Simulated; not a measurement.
All numbers below come from DFT PBE, scalar-relativistic, plane waves, PAW. All cells share a 420 eV cutoff and Γ-centred k meshes spaced at most about 0.3 Å⁻¹ (2π included). No spin polarisation in the final relaxations.

Temperature and zero-point effects are left out.

Two relaxed structures of As2Se3:

A. Space group P-4m2 (No. 115), tetragonal, a = 3.682 Å, c = 8.863 Å. As has 6 Se at 2.71–2.78 Å; around Se on a site of symmetry 2mm lie 4 As at 2.78 Å; around Se on a site of symmetry -4m2 lie 4 As at 2.71 Å.

B. Space group P-3m1 (No. 164), trigonal, a = 3.809 Å, c = 10.232 Å. As has 3 Se at 2.64 Å and 3 Se at 2.82 Å; Se on a site of symmetry -3m has 6 As at 2.82 Å; around Se on a site of symmetry 3m lie 3 As at 2.64 Å.

Problem. Which is lower in energy, and by how much?

Solution. B is lower, by 259 meV/atom. A has space group P-4m2 (No. 115), 24.0 Å³/atom and a gap of 0.07 eV on its mesh; B has space group P-3m1 (No. 164), 25.7 Å³/atom and a gap of 0.56 eV. Both come from invented guesses. The part of the Crystallography Open Database at hand lists As2Se3 in space groups No. 12, 14; no cell shown has one of them.

No dispersion correction is applied, so the spacing and binding between layers, chains or molecules are poorly described (P-4m2, P-3m1), and this can change margins and order among such cells. Kohn–Sham gaps at this level usually fall short of measured ones. Cells relaxed within their symmetry can be saddle points.

Time and hardware: of two of the runs behind this (PBE cell relaxation; inputs of 5 atoms), the shorter needed 2.6 min of wall time and the longer 4.1 min, on one thread of Arm Neoverse V2. Launch command: `dft run input.yaml --threads 1 --pin off --max-ram 2560MiB --backend cpu --events-out ev --progress --plain --runs-dir out`. The hosts were shared, and the program was a development build.
